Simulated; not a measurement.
BeTe (zincblende), 2 atoms and 18 valence electrons in a cell of about 45 Å³, was run 20 times in a PAW code, each time on 4 threads of Arm Neoverse V1, with other jobs on the host.

```json
{"run": "relaxation, PBE", "k mesh": "8×8×8", "irreducible k": "29", "cutoff (eV)": "420", "plane waves": "893", "bands": "13", "SCF iterations": "28", "wall time": "2.8 s", "peak host memory (GiB)": "0.33"}
{"run": "relaxation, r2SCAN", "k mesh": "8×8×8", "irreducible k": "29", "cutoff (eV)": "500", "plane waves": "1139", "bands": "13", "SCF iterations": "18", "wall time": "3.7 s", "peak host memory (GiB)": "0.45"}
{"run": "bands, PBE", "k mesh": "8×8×8", "irreducible k": "29", "cutoff (eV)": "420", "plane waves": "893", "bands": "13", "SCF iterations": "7", "wall time": "1.1 s", "peak host memory (GiB)": "0.31"}
{"run": "single point, r2SCAN", "k mesh": "8×8×8", "irreducible k": "29", "cutoff (eV)": "500", "plane waves": "1139", "bands": "13", "SCF iterations": "6", "wall time": "1.5 s", "peak host memory (GiB)": "0.43"}
{"run": "single point, HSE06", "k mesh": "6×6×6", "irreducible k": "16", "cutoff (eV)": "420", "plane waves": "893", "bands": "13", "SCF iterations": "11", "wall time": "28 s", "peak host memory (GiB)": "1.2"}
{"run": "single point, PBE+SOC", "k mesh": "8×8×8", "irreducible k": "29", "cutoff (eV)": "420", "plane waves": "893", "bands": "26", "SCF iterations": "7", "wall time": "3.9 s", "peak host memory (GiB)": "0.47"}
{"run": "single point, PBE0", "k mesh": "6×6×6", "irreducible k": "16", "cutoff (eV)": "420", "plane waves": "893", "bands": "13", "SCF iterations": "11", "wall time": "28 s", "peak host memory (GiB)": "1.2"}
{"run": "single point, LDA", "k mesh": "8×8×8", "irreducible k": "29", "cutoff (eV)": "420", "plane waves": "893", "bands": "13", "SCF iterations": "6", "wall time": "0.81 s", "peak host memory (GiB)": "0.3"}
{"run": "G0W0, PBE, 135 empty bands, 120 eV", "k mesh": "4×4×4", "irreducible k": "8", "cutoff (eV)": "420", "plane waves": "893", "bands": "13", "SCF iterations": "6", "wall time": "6.5 s", "peak host memory (GiB)": "0.5"}
{"run": "relaxation, PBEsol", "k mesh": "8×8×8", "irreducible k": "29", "cutoff (eV)": "420", "plane waves": "869", "bands": "13", "SCF iterations": "20", "wall time": "2.3 s", "peak host memory (GiB)": "0.34"}
{"run": "Γ phonons, PBEsol", "k mesh": "6×6×6", "irreducible k": "46", "cutoff (eV)": "420", "plane waves": "869", "bands": "13", "SCF iterations": "11", "wall time": "8.5 s", "peak host memory (GiB)": "0.43"}
{"run": "field response, r2SCAN", "k mesh": "6×6×6", "irreducible k": "46", "cutoff (eV)": "500", "plane waves": "1139", "bands": "13", "SCF iterations": "10", "wall time": "16 s", "peak host memory (GiB)": "0.73"}
{"run": "field response, PBE", "k mesh": "6×6×6", "irreducible k": "46", "cutoff (eV)": "420", "plane waves": "893", "bands": "13", "SCF iterations": "13", "wall time": "7.1 s", "peak host memory (GiB)": "0.4"}
{"run": "G0W0, PBE, 335 empty bands, 220 eV", "k mesh": "4×4×4", "irreducible k": "8", "cutoff (eV)": "420", "plane waves": "893", "bands": "13", "SCF iterations": "6", "wall time": "48 s", "peak host memory (GiB)": "0.8"}
{"run": "single point, DDH-PBE0", "k mesh": "6×6×6", "irreducible k": "16", "cutoff (eV)": "420", "plane waves": "893", "bands": "13", "SCF iterations": "10", "wall time": "31 s", "peak host memory (GiB)": "1.3"}
{"run": "relaxation, LDA", "k mesh": "8×8×8", "irreducible k": "29", "cutoff (eV)": "420", "plane waves": "869", "bands": "13", "SCF iterations": "25", "wall time": "2.6 s", "peak host memory (GiB)": "0.33"}
{"run": "single point, HSE06+SOC", "k mesh": "4×4×4", "irreducible k": "8", "cutoff (eV)": "420", "plane waves": "893", "bands": "26", "SCF iterations": "13", "wall time": "47 s", "peak host memory (GiB)": "1.1"}
{"run": "relaxation, HSE06", "k mesh": "6×6×6", "irreducible k": "16", "cutoff (eV)": "420", "plane waves": "893", "bands": "13", "SCF iterations": "47", "wall time": "32 s", "peak host memory (GiB)": "1.3"}
{"run": "single point, r2SCANh", "k mesh": "6×6×6", "irreducible k": "16", "cutoff (eV)": "500", "plane waves": "1139", "bands": "13", "SCF iterations": "11", "wall time": "32 s", "peak host memory (GiB)": "1.7"}
{"run": "single point, LC-ωPBE", "k mesh": "6×6×6", "irreducible k": "16", "cutoff (eV)": "420", "plane waves": "893", "bands": "13", "SCF iterations": "14", "wall time": "14 s", "peak host memory (GiB)": "1.4"}
```

The slowest run (G0W0, PBE, 335 empty bands, 220 eV) took about 60 times as long as the quickest (single point, LDA).

Only the levels marked +SOC include spin-orbit coupling.
